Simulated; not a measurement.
6 guesses for CdSe4 and where they end

All numbers below come from DFT PBE, scalar-relativistic, plane waves, PAW. All cells share a 420 eV cutoff and Γ-centred k meshes spaced about 0.3 Å⁻¹ or finer (0.25 for metals, 2π included). No spin polarisation in the final relaxations.

Each guess was relaxed in cell and atoms at zero pressure, within the symmetry of its start. Temperature and zero-point effects are left out. Coordination counts Se atoms around Cd (those within 1.25 times the shortest such distance or 1.15 times the sum of covalent radii, 1.27 where that leaves under three; a plus sign parts nearer from farther groups).

```tsv
guess	made from	start group	V start (Å³/atom)	end group	V end (Å³/atom)	coordination at the end	gap on mesh (eV)	E over the lowest end (meV/atom)
1	AgPt4 type	R-3m	25.2	R-3m	23.2	Cd 6	0	24
2	random cell	I4mm	31.7	I4/mmm	27.3	Cd 8	0	125
3	a cell proposed by chemical analogy	P2_1/c	26.1	P2_1/c	29.9	Cd 2+2	0.68	0
4	random cell	I4/mmm	33.8	I4/mmm	27.8	Cd 8	0	109
5	CrAu4 type	I4/m	25.5	?	?	?	?	?
6	random cell	Pmm2	32.1	Pmm2	37.0	Cd 4	0	38
```

Guess 5 as it starts:

```
Cd Se
1.0
    -3.70078    3.70078    2.32572
     3.70078   -3.70078    2.32572
     3.70078    3.70078   -2.32572
Cd Se
1 4
Direct
  0.00000 0.00000 0.00000
  0.60243 0.20320 0.80562
  0.39757 0.79680 0.19438
  0.20320 0.39757 0.60077
  0.79680 0.60243 0.39923
```

**Question.** Fill in the missing row: what does this guess relax into, and where does it rank?

**Answer.** It ends in space group I4/m (No. 87), with a = 8.201 Å, c = 4.508 Å, 30.3 Å³/atom and no gap. It lies 61 meV/atom over the lowest end, above guess 6 and below guess 4. Counting Se atoms around Cd, this end has Cd 4 and the lowest (guess 3) has Cd 2+2. This end holds Se–Se chains (shortest 2.52 Å); the lowest (guess 3) holds Se–Se units of three or more atoms (shortest 2.37 Å).

```cif
data_structure
_symmetry_space_group_name_H-M 'I4/m'
_symmetry_Int_Tables_number 87
_cell_length_a 8.2015
_cell_length_b 8.2015
_cell_length_c 4.5080
_cell_angle_alpha 90.000
_cell_angle_beta 90.000
_cell_angle_gamma 90.000
_cell_volume 303.23
loop_
_atom_site_label
_atom_site_type_symbol
_atom_site_symmetry_multiplicity
_atom_site_Wyckoff_symbol
_atom_site_fract_x
_atom_site_fract_y
_atom_site_fract_z
_atom_site_occupancy
Cd1 Cd 2 a 0.00000 0.00000 0.00000 1
Se1 Se 8 h 0.18766 0.27880 0.00000 1
```

Energies over the elements count from the elements' standard structures at the same level, with no fitted energy shifts.

**Question.** Is the lowest end bound against the elements?

**Answer.** Yes: its formation energy is −0.067 eV/atom. Whether it is stable depends on the other phases of the system, which aren't compared here.

The k mesh leaves some 4 meV/atom of noise in the energy of each metallic cell. No dispersion correction is applied, so the spacing and binding between layers, chains or molecules are poorly described (Pmm2), and this can change margins and order among such cells. Kohn–Sham gaps at this level usually fall short of measured ones. The reference form of Se is held partly by dispersion forces, which this level lacks. Cells relaxed within their symmetry can be saddle points. A lower structure may well exist outside this small set. Some structure types and database cells were kept out of the candidates from the start, so a known form may be missing.

The lowest end is also the only one with a gap, which fits a polyselenide picture: cadmium gives up its s electrons, and these fill the terminal lone pairs of finite selenium chains whose bonds stay close to normal single-bond length. In the I4/m end the chains are endless and evenly spaced, so there are no terminal atoms to take that charge. It probably enters Se–Se σ* states instead, which would explain both the stretched 2.52 Å contacts and the metallic character. Cadmium there also sits in a square plane, an arrangement for which a d¹⁰ ion has no ligand-field preference.

Coordination number alone does not set the order: the eight-coordinate ends are highest, but the six-coordinate one lies below both four-coordinate metals. The formation energy of −0.067 eV/atom is modest for a compound containing so electropositive a metal. Since CdSe is strongly bound, decomposition into CdSe and selenium is probably downhill, so binding against the elements is weak support for a CdSe4 phase that could be made.

Timing: 12 of the runs behind this (inputs of 5 to 10 atoms; 1 unconverged or failed) lasted 13 s to 4.5 min of wall time each (median 41 s), on one thread of AMD EPYC 9R45 (Zen 5). Launch command: `dft run input.yaml --threads 1 --pin off --max-ram 2560MiB --backend cpu --events-out ev --progress --plain --runs-dir out`. The hosts were shared with other jobs. The program was a development build.
